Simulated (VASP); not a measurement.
## BaZrO3: relaxation of the atoms with PBE

Slab: BaZrO3, a slab with vacuum.

```
Ba O Zr
1.0
     4.20000    0.00000    0.00000
     0.00000    4.20000    0.00000
     0.00000    0.00000   20.30000
Ba O Zr
2 6 2
Direct
  0.00000 0.00000 0.34483
  0.00000 0.00000 0.55172
  0.50000 0.50000 0.34483
  0.00000 0.50000 0.44828
  0.50000 0.00000 0.44828
  0.50000 0.50000 0.55172
  0.00000 0.50000 0.65517
  0.50000 0.00000 0.65517
  0.50000 0.50000 0.44828
  0.50000 0.50000 0.65517
```

The cell was built by a generator and needn't be a form met in nature.

```
Program                : VASP 6.6.1
Task                   : relaxation of the atoms
Functional             : PBE
Potentials or basis    : VASP PAW PBE potentials, release 64 (Ba_sv, O, Zr_sv)
Cutoff                 : 520 eV
k mesh                 : 6 × 6 × 1
Occupations            : gaussian, width 0.03 eV
Spin                   : no spin polarisation
Dipole correction      : yes
Further INCAR settings : ALGO = Normal; EDIFF = 1e-07; IBRION = 2; EDIFFG = -0.01; NSW = 90
```

```yaml
Energy_gained_by_relaxing: 23.0 meV/atom
Ionic_steps: 11
Largest_force_after_relaxing: 0.008 eV/Å
Band_gap_on_the_k_mesh: 2.16 eV, indirect (least direct gap 2.70 eV)
```

Forces in eV/Å, atoms in the order of the input:
```
Ba   0.000  0.000  0.002
Ba   0.000  0.000 -0.008
O    0.000  0.000  0.004
O    0.000  0.000 -0.001
O    0.000  0.000 -0.001
O    0.000  0.000 -0.005
O    0.000  0.000  0.005
O    0.000  0.000  0.005
Zr   0.000  0.000 -0.008
Zr   0.000  0.000  0.006
```

Step by step:
| step | energy change (eV) | largest force (eV/Å) | pressure (GPa) |
| --- | --- | --- | --- |
| 1 | 0.0000 | 1.3634 | -1.14 |
| 2 | -0.1124 | 1.2851 | -0.62 |
| 3 | -0.1177 | 1.0533 | -0.74 |
| 4 | -0.2038 | 0.4698 | -0.55 |
| 5 | -0.2229 | 0.3584 | -0.37 |
| 6 | -0.2262 | 0.3367 | -0.26 |
| 7 | -0.2282 | 0.1198 | -0.31 |
| 8 | -0.2296 | 0.0670 | -0.25 |
| 9 | -0.2298 | 0.0823 | -0.22 |
| 10 | -0.2298 | 0.0809 | -0.24 |
| 11 | -0.2301 | 0.0080 | -0.23 |

Final structure:
```
CELL_PARAMETERS angstrom
4.20000 0.00000 0.00000
0.00000 4.20000 0.00000
0.00000 0.00000 20.30000
ATOMIC_POSITIONS crystal
Ba 0.00000 0.00000 0.35064
Ba 0.00000 0.00000 0.55931
O 0.50000 0.50000 0.34348
O 0.00000 0.50000 0.44611
O 0.50000 0.00000 0.44611
O 0.50000 0.50000 0.55328
O 0.00000 0.50000 0.65436
O 0.50000 0.00000 0.65436
Zr 0.50000 0.50000 0.44421
Zr 0.50000 0.50000 0.65159
```

Levels at points of the mesh, in eV from the valence-band top:
```tsv
k point	band 36	band 37	band 38	band 39	band 40	band 41	band 42	band 43	band 44	band 45
(0.00, 0.00, 0.00)	-1.28	-1.11	-1.11	-0.54	-0.54	2.16	2.53	3.02	3.02	3.04
(0.50, 0.00, 0.00)	-1.40	-1.28	-1.10	-0.96	-0.85	3.35	3.65	3.95	4.34	4.53
(0.50, 0.50, 0.00)	-1.21	-0.91	-0.87	-0.87	0.00	4.22	4.22	4.88	4.91	5.13
```

Run time: 14 min on 4 MPI ranks on Intel(R) Xeon(R) Platinum 8259CL CPU @ 2.50GHz (Skylake/Cascade Lake), on a shared host, peak memory 0.55 GiB a rank.

Caveat: spin-orbit coupling is left out, which moves the levels of the heavy elements.
